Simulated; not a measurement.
These are results of DFT PBE, scalar-relativistic, plane waves, PAW, and for the lanthanide a 4f-in-core norm-conserving potential, not measurements. Cutoff 690 eV, Γ-centred meshes of about 0.25 Å⁻¹ or finer for metals and 0.3 Å⁻¹ for insulators (2π included), Gaussian smearing. No spin polarisation.

Temperature and zero-point effects are left out.

Compare these two cells of SmNb, each relaxed at this level.

A.

```cif
data_structure
_symmetry_space_group_name_H-M 'P4/nmm:1'
_symmetry_Int_Tables_number 129
_cell_length_a 3.5170
_cell_length_b 3.5170
_cell_length_c 8.2498
_cell_angle_alpha 90.000
_cell_angle_beta 90.000
_cell_angle_gamma 90.000
_cell_volume 102.04
loop_
_atom_site_label
_atom_site_type_symbol
_atom_site_symmetry_multiplicity
_atom_site_Wyckoff_symbol
_atom_site_fract_x
_atom_site_fract_y
_atom_site_fract_z
_atom_site_occupancy
Sm1 Sm 2 c 0.50000 0.00000 0.82533 1
Nb1 Nb 2 c 0.50000 0.00000 0.42123 1
```

B.

```cif
data_structure
_symmetry_space_group_name_H-M 'P-3m1'
_symmetry_Int_Tables_number 164
_cell_length_a 3.4092
_cell_length_b 3.4092
_cell_length_c 10.0958
_cell_angle_alpha 90.000
_cell_angle_beta 90.000
_cell_angle_gamma 120.000
_cell_volume 101.62
loop_
_atom_site_label
_atom_site_type_symbol
_atom_site_symmetry_multiplicity
_atom_site_Wyckoff_symbol
_atom_site_fract_x
_atom_site_fract_y
_atom_site_fract_z
_atom_site_occupancy
Sm1 Sm 2 d 0.33333 0.66667 0.65828 1
Nb1 Nb 2 d 0.33333 0.66667 0.09222 1
```

Question: Which would you expect to be lower, and how large is the difference?

Answer: A is lower, by 198 meV/atom. A has space group P4/nmm (No. 129), 25.5 Å³/atom and no gap on its mesh; B has Sm and Nb ordered on hcp sites, space group P-3m1 (No. 164), 25.4 Å³/atom and no gap. Counting all near atoms (those within 1.25 times the shortest distance at each site; a plus sign parts nearer from farther groups), A has Sm 13, Nb 4+5 and B has Sm 9+3, Nb 3+3. Even the lower one lies +0.19 eV/atom against the reference forms of the elements (uncorrected), so neither is stable at this level. In A, Sm is surrounded by 5 Nb at 3.21–3.33 Å, 4 Sm at 3.52 Å and 4 Sm at 3.81 Å; Nb has 4 Nb at 2.81 Å, 5 Sm at 3.21–3.33 Å and 4 Nb at 3.52 Å. In B, Sm is surrounded by 3 Nb at 3.20 Å, 6 Sm at 3.41 Å and 3 Sm at 3.75 Å; Nb has 3 Nb at 2.71 Å, 3 Sm at 3.20 Å and 6 Nb at 3.41 Å. Both come from trial cells of a structure search.

Trial moments fell under 0.15 μB along the way in P4/nmm and P-3m1; another start might hold them. With atoms moved at random, A came back. B had no clear such test and can be a saddle point.

The lanthanide is trivalent by construction, without f bands, f moments or other valences.

Wall times, where recorded: PBE single point (2 runs, 4 atoms), 21 to 28 s each on one thread; PBE cell relaxation (2 runs, 4 atoms), 94 s to 1.8 min each on one thread; PBE phonon run, 5.7 min on 3 threads. They ran on Arm Neoverse V2. Launch command of the longest: `dft run input.yaml --threads 3 --pin off --max-ram 8448MiB --backend cpu --events-out ev --progress --plain --runs-dir out`. The times give a sense of scale, and aren't a controlled comparison. The hosts were shared, and the program was a development build.
